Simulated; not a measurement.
The cell is an ordered 8-atom cell of Sc3GaN4 on the wurtzite lattice (P-6m2) (it has left that coordination); cell and atoms were relaxed with r2SCAN. Space group P-6m2 (No. 187), hexagonal; a = 3.645 Å, c = 8.902 Å in the conventional setting, 12.81 Å³ an atom. Ga is surrounded by 5 N at 2.10–2.20 Å; Sc is surrounded by 5 N at 2.10–2.26 Å; Sc is surrounded by 5 N at 2.10–2.28 Å; N is surrounded by 4 Sc at 2.10–2.26 Å and 1 Ga at 2.20 Å; N is surrounded by 5 Sc at 2.10–2.28 Å; N is surrounded by 3 Ga at 2.10 Å and 2 Sc at 2.17 Å.

4 runs of a PAW code on this cell differ in the functional (and in the settings that go with it). Levels are in eV from each run's valence top; v1 is the last filled band, c1 the first empty one.

Run A, mean stress -1.0 GPa (compression positive):
```
point     v4     v3     v2     v1    c1    c2
    Γ  -2.84  -1.99  -1.99   0.00  2.50  4.54
    M  -1.71  -1.67  -1.67  -0.85  3.72  3.76
    K  -2.23  -1.68  -1.26  -0.73  2.50  2.89
    A  -2.06  -2.06  -1.87  -1.73  3.23  4.53
```

Run B, mean stress -1.0 GPa (compression positive):
```
point     v4     v3     v2     v1    c1    c2
    Γ  -2.89  -2.01  -2.01   0.00  3.17  5.27
    M  -1.75  -1.71  -1.71  -0.88  4.44  4.46
    K  -2.27  -1.71  -1.29  -0.75  3.20  3.59
    A  -2.09  -2.09  -1.90  -1.76  3.92  5.23
```

Run C, mean stress +2.6 GPa (compression positive):
```
point     v4     v3     v2     v1    c1    c2
    Γ  -2.58  -1.90  -1.90   0.00  1.41  3.07
    M  -1.60  -1.53  -1.45  -0.80  2.37  2.55
    K  -1.99  -1.44  -1.25  -0.63  1.35  1.77
    A  -1.98  -1.98  -1.71  -1.70  2.17  3.41
```

Run D, mean stress 0.0 GPa (compression positive):
```
point     v4     v3     v2     v1    c1    c2
    Γ  -2.64  -1.93  -1.93   0.00  1.80  3.53
    M  -1.61  -1.56  -1.48  -0.81  2.79  2.99
    K  -2.05  -1.48  -1.25  -0.65  1.74  2.12
    A  -2.00  -2.00  -1.72  -1.70  2.53  3.86
```

Q: Match the runs to PBE, r2SCAN, HSE06, PBE0.

A: A is HSE06, B is PBE0, C is PBE, D is r2SCAN. In order of the gap: PBE 1.35, r2SCAN 1.74, HSE06 2.50, PBE0 3.17 eV. The stress vanishes for r2SCAN, which relaxed the cell.

No spin polarisation. The prototype was imposed, so other structures may be more stable.

The stress of a hybrid is loosely converged in these runs.

The meshes of the hybrids are coarse, so their gaps aren't converged to the digits shown.

Wall time of the runs with 8 atoms in the input: PBE band structure, 11 s; r2SCAN single point, 16 s; r2SCAN relaxation, 78 s; PBE relaxation, 94 s; HSE06 single point, 1.7 min; PBE0 single point, 1.8 min. They ran on 4 threads of Arm Neoverse V2. Launch command: `dft run input.yaml --threads 4 --pin off --max-ram 6451MiB --backend cpu --events-out ev --progress --plain --runs-dir out`. Each time covers all that its run computed. The hosts were shared, so the times are rough. The program was a development build.
